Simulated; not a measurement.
The calculation used an electronic-structure code, DFT PBE, scalar-relativistic, plane waves, PAW. Settings: cutoff 420 eV, Γ-centred meshes spaced at most about 0.3 Å⁻¹, and about 0.25 Å⁻¹ or finer for metals (2π included), Gaussian smearing. No spin polarisation.

All energies are static (0 K, no zero-point motion).

Compare these two cells of ScBiTe₃, each relaxed at this level.

A.

```yaml
crystal:
  lattice:
    - [4.44273, 0.00000, 0.00000]
    - [0.00000, 4.44273, 0.00000]
    - [0.00000, 0.00000, 8.74850]
  atoms:
    - { symbol: Sc, position: [0.00000, 0.00000, 0.69562] }
    - { symbol: Bi, position: [0.50000, 0.50000, 0.93387] }
    - { symbol: Te, position: [0.50000, 0.00000, 0.47419] }
    - { symbol: Te, position: [0.00000, 0.50000, 0.47419] }
    - { symbol: Te, position: [0.00000, 0.00000, 0.02123] }
```

B.

```yaml
crystal:
  lattice:
    - [4.17589, 0.00000, 0.00000]
    - [0.00000, 4.17589, 0.00000]
    - [0.00000, 0.00000, 9.51113]
  atoms:
    - { symbol: Sc, position: [0.00000, 0.00000, 0.50000] }
    - { symbol: Bi, position: [0.50000, 0.50000, 0.00000] }
    - { symbol: Te, position: [0.50000, 0.50000, 0.33637] }
    - { symbol: Te, position: [0.50000, 0.50000, 0.66363] }
    - { symbol: Te, position: [0.00000, 0.00000, 0.00000] }
```

Task: Which is lower in energy, and by how much?

Result: A is lower, by 49 meV/atom. A has space group P4mm (No. 99), 34.5 Å³/atom and no gap on its mesh; B has space group P4/mmm (No. 123), 33.2 Å³/atom and no gap. Counting Te atoms around Bi and Sc (those within 1.25 times the shortest such distance or 1.15 times the sum of covalent radii), A has Sc 5, Bi 4 and B has Sc 8, Bi 6. In A, Sc is surrounded by 5 Te at 2.85–2.95 Å and 4 Bi at 3.77 Å; Bi is surrounded by 4 Te at 3.23 Å and 4 Sc at 3.77 Å; Te on a site of symmetry 2mm has 2 Sc at 2.95 Å and 4 Te at 3.14 Å; 1 more site not described. In B, Sc has 8 Te at 3.34 Å; around Bi lie 4 Te at 2.95 Å and 2 Te at 3.20 Å; Te on a site of symmetry 4mm is surrounded by 1 Te at 3.11 Å, 1 Bi at 3.20 Å and 4 Sc at 3.34 Å; 1 more site not described. Both come from invented guesses.

Weakly bound directions are ill-defined at this level, which has no dispersion term (P4mm), and this can change margins and order among such cells. These runs have no spin–orbit coupling, which can matter for Bi and Te. Cells relaxed within their symmetry can be saddle points.
